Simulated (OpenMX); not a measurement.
Crystal: CuO.

```
Cu O
1.0
     2.83633    0.00000    0.00000
    -1.41816    2.45633    0.00000
     0.00000    0.00000    2.76811
Cu O
1 1
Direct
  0.00000 0.00000 0.00000
  0.66667 0.33333 0.50000
```

Measurements of this composition are mostly on another form, of space group No. 15.

Base run:

| Property | Result |
| --- | --- |
| Program | OpenMX 3.8.5 |
| Functional | PBE |
| Potentials or basis | OpenMX 2013 PBE set, Cu6.0H-s3p2d2, O6.0-s2p2d1, grid cutoff 500 Ry |
| k mesh | 9 × 9 × 7 |
| Occupations | fermi-dirac, width 0.05 eV |
| Spin | no spin polarisation |

Its results: band gap on the k mesh none (metal or under the smearing width); pressure 2.6 GPa.

Task: The run is repeated on the same cell with these changes: dispersion from none to D3(BJ). What comes out?

Result: Band gap on the k mesh none (metal or under the smearing width); pressure -2.4 GPa.

Dispersion adds attraction, which lowers the pressure at fixed volume and, as a term added to the energy, leaves the levels alone.

Caveats: the real-space grid is too coarse here: the forces don't sum to zero and aren't listed, and the energy moves when atoms move against the grid; the basis of atomic orbitals isn't converged, which shifts pressures, moduli and gaps; an odd number of electrons without spin polarisation forces a metal; a magnetic or distorted state may lie lower; the run has no spin polarisation; semilocal functionals often make such compounds metallic where correlation or magnetic order opens a gap, which also shifts bond lengths; pairwise dispersion overbinds metals, which lowers pressure and volume (some runs).

Wall time of the runs with 2 atoms in the input: PBE single point, 2.5 min; PBE+D3(BJ) single point, 2.7 min. They ran on one thread of Intel Xeon at 2.6 GHz (Ice Lake). Each time covers all that its run computed. The hosts were shared with other jobs, which can slow a run.
